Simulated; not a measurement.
Level of theory: DFT PBE, scalar-relativistic, plane waves, PAW. All cells share a 420 eV cutoff and Γ-centred k meshes spaced at most about 0.3 Å⁻¹ (2π included). No spin polarisation.

Temperature and zero-point effects are left out.

Two forms of Al2GaSb3 were relaxed alike.

A.

Space group P3m1 (No. 156). a = 4.386 Å, b = 4.386 Å, c = 21.672 Å, α = 90.00°, β = 90.00°, γ = 120.00°
| atom | site | symmetry | x | y | z |
| --- | --- | --- | --- | --- | --- |
| Al | 1a | 3m. | 0.0000 | 0.0000 | 0.1668 |
| Al | 1c | 3m. | 0.6667 | 0.3333 | 0.9999 |
| Al | 1c | 3m. | 0.6667 | 0.3333 | 0.3335 |
| Al | 1c | 3m. | 0.6667 | 0.3333 | 0.6666 |
| Ga | 1a | 3m. | 0.0000 | 0.0000 | 0.5004 |
| Ga | 1a | 3m. | 0.0000 | 0.0000 | 0.8336 |
| Sb | 1a | 3m. | 0.0000 | 0.0000 | 0.2916 |
| Sb | 1a | 3m. | 0.0000 | 0.0000 | 0.6249 |
| Sb | 1a | 3m. | 0.0000 | 0.0000 | 0.9581 |
| Sb | 1c | 3m. | 0.6667 | 0.3333 | 0.1247 |
| Sb | 1c | 3m. | 0.6667 | 0.3333 | 0.4584 |
| Sb | 1c | 3m. | 0.6667 | 0.3333 | 0.7916 |

B.

Space group P3m1 (No. 156). a = 4.400 Å, b = 4.400 Å, c = 10.775 Å, α = 90.00°, β = 90.00°, γ = 120.00°
```tsv
atom	site	symmetry	x	y	z
Al	1a	3m.	0.0000	0.0000	0.2499
Al	1c	3m.	0.6667	0.3333	0.5839
Ga	1b	3m.	0.3333	0.6667	0.9165
Sb	1a	3m.	0.0000	0.0000	0.9998
Sb	1c	3m.	0.6667	0.3333	0.3333
Sb	1b	3m.	0.3333	0.6667	0.6667
```

Question: Which form is favoured at zero pressure, and by what margin per atom?

Answer: B is lower, by 9 meV/atom. A has Al and Ga ordered on wurtzite sites, space group P3m1 (No. 156), 30.1 Å³/atom and a gap of 0.26 eV on its mesh; B has Al and Ga ordered on zinc blende sites, space group P3m1 (No. 156), 30.1 Å³/atom and a gap of 0.39 eV. In A, around Al on its first site lie 4 Sb at 2.69–2.70 Å; around Ga on its first site lie 4 Sb at 2.69–2.70 Å; Sb on its first site is surrounded by 4 Al at 2.69–2.70 Å; 9 more sites not described. In B, around Al on its first site lie 4 Sb at 2.69 Å; around Ga lie 4 Sb at 2.69 Å; around Sb on its first site lie 3 Ga at 2.69 Å and 1 Al at 2.69 Å; 3 more sites not described. Both come from invented guesses.

These runs have no spin–orbit coupling, which can matter for Sb. Kohn–Sham gaps at this level usually fall short of measured ones. The missing spin–orbit coupling can work the other way here. Cells relaxed within their symmetry can be saddle points.
